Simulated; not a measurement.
# BaAs2Pd2: the cost of one run

Program: an electronic-structure code. Level of theory: DFT PBE, scalar-relativistic, plane waves, PAW. These are calculated values, not measurements.

### 1 The starting structure

It takes space group P4/mmm (No. 123, tetragonal). Conventional cell: a = 4.376 Å, b = 4.376 Å, c = 5.785 Å, α = 90.00°, β = 90.00°, γ = 90.00°. Ba (site symmetry 4/mmm) has 8 As at 3.48 Å and 8 Pd at 3.63 Å in its first shell of neighbours. As (site symmetry 4mm) is surrounded by 4 Pd at 2.55 Å and 1 As at 2.60 Å and 4 Ba at 3.48 Å. Pd (site symmetry mmm) is surrounded by 4 As at 2.55 Å.

Structure file:

```
Ba As Pd
1.0
     4.37614    0.00000    0.00000
     0.00000    4.37614    0.00000
     0.00000    0.00000    5.78548
Ba As Pd
1 2 2
Direct
  0.00000 0.00000 0.00000
  0.50000 0.50000 0.72471
  0.50000 0.50000 0.27529
  0.50000 0.00000 0.50000
  0.00000 0.50000 0.50000
```

This is candidate A: structure listed in a database for this formula (P4/mmm, No. 123).

(A quick probe on a coarse mesh, which set the mesh and smearing, is not shown.)

### 3 A loose first relaxation (candidate A)

input.yaml reads:

```yaml
crystal:
  lattice:
    - [4.37614244, 0.0, 0.0]
    - [0.0, 4.37614244, 0.0]
    - [0.0, 0.0, 5.78547594]
  atoms:
    - { symbol: Ba, position: [0.0, 0.0, 0.0] }
    - { symbol: As, position: [0.5, 0.5, 0.72470684] }
    - { symbol: As, position: [0.5, 0.5, 0.27529316] }
    - { symbol: Pd, position: [0.5, 0.0, 0.5] }
    - { symbol: Pd, position: [0.0, 0.5, 0.5] }
basis:
  ecutwfc: 420
kpoints:
  mp_grid: { grid: [4, 4, 4] }
hamiltonian:
  xc: pbe
scf:
  occupations: { method: gaussian, width: 0.1 }
  lower_state_search: "off"
output:
  forces: true
  stress: true
  eigenvalues: true
relax:
  adjacent_minimum: "off"
  f_tol: 0.04
  max_steps: 70
  cell: { stress_tol: 0.4 }
```

Run with:

```console
$ dft run input.yaml --threads 1 --pin off --max-ram 2560MiB --backend cpu --events-out ev --progress --plain --runs-dir out
```

What time and memory should one allow on 1 thread of Arm Neoverse V1, shared host?

About 20 s, with a peak of 0.42 GiB.
